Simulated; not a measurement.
# An added O started as a split pair with an O atom in rutile SnO2, 73 atoms, charge 0

All numbers come from an electronic-structure code (PAW, plane waves, no spin–orbit coupling) at the single k point (¼, ¼, ¼) without its symmetry partners. The atoms were relaxed with PBEsol in a fixed cell; other functionals are single points on those atoms unless said otherwise. The valence top and gap of the host come from its small cell on a dense mesh, with the band extrema sought between the mesh points, lined up by the mean potential, PBEsol gap 0.92 eV, HSE06 gap 2.75 eV.

Relaxed structure:

```cif
data_structure
_symmetry_space_group_name_H-M 'P 1'
_symmetry_Int_Tables_number 1
_cell_length_a 9.5381
_cell_length_b 9.5381
_cell_length_c 9.6363
_cell_angle_alpha 90.000
_cell_angle_beta 90.000
_cell_angle_gamma 90.000
_cell_volume 876.66
loop_
_atom_site_label
_atom_site_type_symbol
_atom_site_fract_x
_atom_site_fract_y
_atom_site_fract_z
_atom_site_occupancy
Sn1 Sn 0.99875 0.00150 0.00003 1
Sn2 Sn 0.00016 0.99733 0.33276 1
Sn3 Sn 0.00277 0.00008 0.66727 1
Sn4 Sn 0.99811 0.50098 0.00000 1
Sn5 Sn 0.99995 0.49990 0.33378 1
Sn6 Sn 0.00140 0.49828 0.66738 1
Sn7 Sn 0.49920 0.00211 0.00005 1
Sn8 Sn 0.50188 0.99872 0.33264 1
Sn9 Sn 0.50034 0.00021 0.66628 1
Sn10 Sn 0.50254 0.49771 0.00010 1
Sn11 Sn 0.48996 0.50623 0.32458 1
Sn12 Sn 0.49377 0.51050 0.67566 1
Sn13 Sn 0.24579 0.24833 0.16461 1
Sn14 Sn 0.25200 0.25141 0.49757 1
Sn15 Sn 0.25145 0.25194 0.83195 1
Sn16 Sn 0.24805 0.75258 0.16560 1
Sn17 Sn 0.25035 0.74979 0.50003 1
Sn18 Sn 0.24748 0.75218 0.83444 1
Sn19 Sn 0.74954 0.24978 0.16734 1
Sn20 Sn 0.75781 0.24227 0.49995 1
Sn21 Sn 0.75037 0.25070 0.83268 1
Sn22 Sn 0.74832 0.74879 0.16812 1
Sn23 Sn 0.74873 0.74819 0.50253 1
Sn24 Sn 0.75196 0.75451 0.83551 1
O1 O 0.15348 0.15217 0.99712 1
O2 O 0.15296 0.15071 0.33326 1
O3 O 0.15565 0.15410 0.66558 1
O4 O 0.14919 0.65618 0.00046 1
O5 O 0.15465 0.65218 0.33272 1
O6 O 0.15552 0.65166 0.66707 1
O7 O 0.65333 0.15400 0.99995 1
O8 O 0.66797 0.13649 0.33044 1
O9 O 0.65285 0.15517 0.66472 1
O10 O 0.65385 0.65348 0.00006 1
O11 O 0.65033 0.65127 0.33492 1
O12 O 0.64584 0.66698 0.67359 1
O13 O 0.34682 0.34632 0.00003 1
O14 O 0.33362 0.35414 0.32665 1
O15 O 0.34904 0.34984 0.66512 1
O16 O 0.34406 0.85092 0.99959 1
O17 O 0.34851 0.84461 0.33299 1
O18 O 0.34809 0.84540 0.66733 1
O19 O 0.84624 0.34684 0.00008 1
O20 O 0.84504 0.34727 0.33531 1
O21 O 0.86367 0.33209 0.66943 1
O22 O 0.84811 0.84675 0.00299 1
O23 O 0.84614 0.84454 0.33449 1
O24 O 0.84954 0.84725 0.66680 1
O25 O 0.09235 0.40180 0.16528 1
O26 O 0.09772 0.40364 0.49955 1
O27 O 0.10032 0.40623 0.83508 1
O28 O 0.09627 0.90376 0.16614 1
O29 O 0.09845 0.90174 0.50004 1
O30 O 0.09643 0.90400 0.83390 1
O31 O 0.59573 0.40327 0.16559 1
O32 O 0.56054 0.35179 0.45381 1
O33 O 0.59688 0.40457 0.83453 1
O34 O 0.59395 0.89986 0.16493 1
O35 O 0.59664 0.90258 0.50049 1
O36 O 0.59852 0.90802 0.83481 1
O37 O 0.40441 0.09893 0.16792 1
O38 O 0.40281 0.09591 0.49810 1
O39 O 0.40365 0.09854 0.83190 1
O40 O 0.40086 0.60069 0.15973 1
O41 O 0.40483 0.59521 0.50001 1
O42 O 0.39927 0.59929 0.84055 1
O43 O 0.90641 0.09915 0.16661 1
O44 O 0.90767 0.09247 0.49999 1
O45 O 0.90099 0.09380 0.83347 1
O46 O 0.90162 0.59649 0.16814 1
O47 O 0.90429 0.59746 0.50195 1
O48 O 0.90123 0.59576 0.83213 1
O49 O 0.64843 0.44072 0.54651 1
```

Chemical potentials μ are those of reference phases of the elements at zero temperature by the same functional (the usual solids, diamond for C, grey Sn, and the molecules H2, N2, O2, F2, Cl2, Br2 and S8).

```csv
functional,E(defect) − E(host) − Σ nμ + q·E_VBM (eV),monopole (eV),alignment (eV),formation energy at E_F = VBM (eV),moment (μB),"wall time, shared host"
PBEsol,2.33,0.00,0.00,2.33,0 (no spin),2.6 min on 7 threads of Neoverse-V2 (relaxation)
```

(1) Estimate the formation energy and moment that HSE06 gives on these atoms.

HSE06 one-electron levels near the gap (the ten most localised at most), from the host's valence top:

| level (eV) | spin | filling | atoms sharing it | element of the atom with most weight |
| --- | --- | --- | --- | --- |
| -0.17 | both | 2.00 | 37.5 | spread |
| 0.00 | both | 2.00 | 7.5 | O |
| 0.02 | both | 2.00 | 7.1 | O |

All elements are taken at their own reference at once; growth conditions shift these energies, within the limits that competing phases set.

One k point and a cell of this size can leave errors of several tenths of an eV in such numbers.

Answers

(1) 2.71 eV at E_F = VBM, moment 0 (no spin).
